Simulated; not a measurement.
Structure: an ordered 8-atom cell of Al₃BAs₄ on the zincblende lattice (I-42m), at its r2SCAN minimum. It is tetragonal, I-42m (No. 121); conventional cell a = 5.473 Å, c = 10.864 Å, 20.34 Å³ an atom. B is surrounded by 4 As at 2.12 Å; As is surrounded by 1 B at 2.12 Å and 3 Al at 2.44–2.49 Å; Al is surrounded by 4 As at 2.44 Å; Al is surrounded by 4 As at 2.49 Å.

```cif
data_structure
_symmetry_space_group_name_H-M 'P 1'
_symmetry_Int_Tables_number 1
_cell_length_a 6.6698
_cell_length_b 6.6698
_cell_length_c 6.6698
_cell_angle_alpha 131.553
_cell_angle_beta 131.553
_cell_angle_gamma 70.936
_cell_volume 162.72
loop_
_atom_site_label
_atom_site_type_symbol
_atom_site_fract_x
_atom_site_fract_y
_atom_site_fract_z
_atom_site_occupancy
B1 B 0.00000 0.00000 0.00000 1
As1 As 0.33685 0.33685 0.44338 1
Al1 Al 0.75000 0.25000 0.50000 1
As2 As 0.10653 0.66315 0.00000 1
Al2 Al 0.50000 0.50000 0.00000 1
As3 As 0.89347 0.89347 0.55662 1
Al3 Al 0.25000 0.75000 0.50000 1
As4 As 0.66315 0.10653 0.00000 1
```

The questions ask for values computed with a PAW code on this geometry. (Calculated; non-magnetic; the phase may be known or hypothetical.)

Given (6×6×6 mesh): The PBE gap is direct at Γ: 1.05 eV.

(1) What does PBE+SOC give for the gap (6×6×6 mesh)?

(2) Estimate the gap with HSE06 on 4×4×4.

(3) Roughly how does the cost of the HSE06 run (4×4×4) compare with r2SCAN's (6×6×6)?

(4) How do the levels compare, in gap and in cost?

## Answers

(1) The PBE+SOC gap is direct at Γ: 0.95 eV. The gap differs by -0.10 eV from PBE's.

(2) HSE06 gives a direct gap of 1.67 eV at Γ. The gap differs by +0.62 eV from PBE's.

(3) About 11 times as much (8 core-minutes against 40 core-seconds, on 4 threads of Arm Neoverse V2, on a shared host).

(4) r2SCAN covers 52 % of the step from PBE to HSE06, while HSE06 needs about 11 times r2SCAN's cost (on a coarser mesh). Spin-orbit coupling moves the least or the direct gap by up to 0.09 eV, so it is at the margin where a tenth of an eV counts. All these functionals give a gap of the same kind, direct.

Only the levels marked +SOC include spin-orbit coupling.

The meshes of the hybrids are coarse, so their gaps aren't converged to the digits shown.
